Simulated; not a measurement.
**LaMg3 (BiF3 type): equation of state**

An exercise on one series of results from a longer session: the logs are not shown, and one member is left open.

Computed with an electronic-structure code (DFT PBE, scalar-relativistic, plane waves, PAW, unless a step's input says otherwise).

1 further run of the same task is left out (it didn't finish).

## The structure to begin with

Symmetry: Fm-3m, No. 225, cubic system. Conventional cell: a = 7.508 Å, b = 7.508 Å, c = 7.508 Å, α = 90.00°, β = 90.00°, γ = 90.00°. La (site symmetry m-3m) has 8 Mg at 3.25 Å as nearest neighbours. Mg (site symmetry m-3m) has 8 Mg at 3.25 Å as nearest neighbours. Mg (site symmetry -43m) has 4 La at 3.25 Å and 4 Mg at 3.25 Å as nearest neighbours.

Coordinates:

```
CELL_PARAMETERS angstrom
0.00000 3.75393 3.75393
3.75393 0.00000 3.75393
3.75393 3.75393 0.00000
ATOMIC_POSITIONS crystal
La 0.00000 0.00000 0.00000
Mg 0.50000 0.50000 0.50000
Mg 0.25000 0.25000 0.25000
Mg 0.75000 0.75000 0.75000
```

An earlier run at PBE left this cell at 26.450 Å³/atom and 0.02 GPa (8×8×8 mesh).

Volume factors to run: 0.980, 1.020, 0.960, 1.040, 1.070, 1.100, 0.945.

Set-up of the first run:

input.yaml reads:

```yaml
crystal:
  lattice:
    - [0.0, 3.7287320639, 3.7287320639]
    - [3.7287320639, 0.0, 3.7287320639]
    - [3.7287320639, 3.7287320639, 0.0]
  atoms:
    - { symbol: La, position: [0.0, 0.0, 0.0] }
    - { symbol: Mg, position: [0.5, 0.5, 0.5] }
    - { symbol: Mg, position: [0.25, 0.25, 0.25] }
    - { symbol: Mg, position: [0.75, 0.75, 0.75] }
basis:
  ecutwfc: 420
  ecutrho_ratio: 4
kpoints:
  mp_grid: { grid: [8, 8, 8] }
hamiltonian:
  xc: pbe
scf:
  occupations: { method: gaussian, width: 0.05 }
output:
  forces: true
  stress: true
  eigenvalues: true
```

Run with:

```
$ dft run input.yaml --threads 2 --pin off --max-ram 2662MiB --backend cpu --events-out ev --progress --plain --runs-dir out
```

Among the steps run: At 0.980 of the relaxed volume; Scaling the volume by 1.020; Volume × 0.960; At 1.040 of the relaxed volume; Volume × 1.070; At 1.100 of the relaxed volume; Scaling the volume by 0.945.

One of the session's tables, all rows but one given; the rest of the session is left out.

It belongs to the step «Energy and pressure against volume». 

```
volume (Å³/atom)  energy (meV/atom)  pressure (GPa)
          24.995              10.42            2.35
          25.392                  ?               ?
          25.921               1.37            0.80
          26.450               0.00            0.02
          26.979               1.10           -0.69
          27.508               4.45           -1.33
          28.302              13.24           -2.19
          29.095              26.01           -2.93
```

Q: Estimate the row for volume (Å³/atom) = 25.392 from the others.

Worked estimate for «energy (meV/atom)». A straight line through the neighbours (24.995, 10.42) and (25.921, 1.37) gives 10.42 + (1.37 − 10.42) × (25.392 − 24.995) / (25.921 − 24.995) = 6.54; a parabola fitted to 3 rows on both sides gives 5.50.

As computed: energy (meV/atom): 5.44; pressure (GPa): 1.65. In «energy (meV/atom)» the line misses by +1.10 and the parabola by +0.06.

Time and hardware: 8 of the runs behind this (PBE single point; inputs of 4 atoms) took 2.7 to 37 s of wall time each (median 3.3 s), on 2 threads of Intel Xeon Platinum 8259CL (Skylake/Cascade Lake). The hosts were shared with other jobs. The program was a development build.
